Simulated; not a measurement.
Computed with DFT PBE, scalar-relativistic, plane waves, PAW. Settings: cutoff 420 eV, Γ-centred meshes spaced at most about 0.3 Å⁻¹, and about 0.25 Å⁻¹ or finer for metals (2π included), Gaussian smearing. No spin polarisation.

Temperature and zero-point effects are left out.

Question: Order these relaxed structures of ScTeAs3 by energy, lowest first, with the energy over the lowest of them.
A.

```xyz
5
Lattice="4.3365 0.0000 0.0000 -2.1682 3.7555 0.0000 0.0000 0.0000 7.5565" Properties=species:S:1:pos:R:3 pbc="T T T"
Sc    0.0000    0.0000    1.5653
Te    2.1682    1.2518    5.8028
As    0.0000    2.5037    0.4755
As    2.1682    1.2518    2.8881
As    0.0000    0.0000    4.3814
```

B.

```xyz
5
Lattice="5.8697 0.0000 0.0000 -2.9348 5.0833 0.0000 0.0000 0.0000 5.3007" Properties=species:S:1:pos:R:3 pbc="T T T"
Sc    0.0000    0.0000    2.6504
Te    0.0000    0.0000    0.0000
As    2.9348    0.0000    0.0000
As   -1.4674    2.5416    0.0000
As    1.4674    2.5416    0.0000
```

Answer: A (0 meV/atom), B (766 meV/atom). Forms: A P3m1; B P6/mmm. Both come from invented guesses.

These runs have no spin–orbit coupling, which can matter for Te. Cells relaxed within their symmetry can be saddle points. Some candidate types were left out of the draw beforehand, so a known form may be missing.
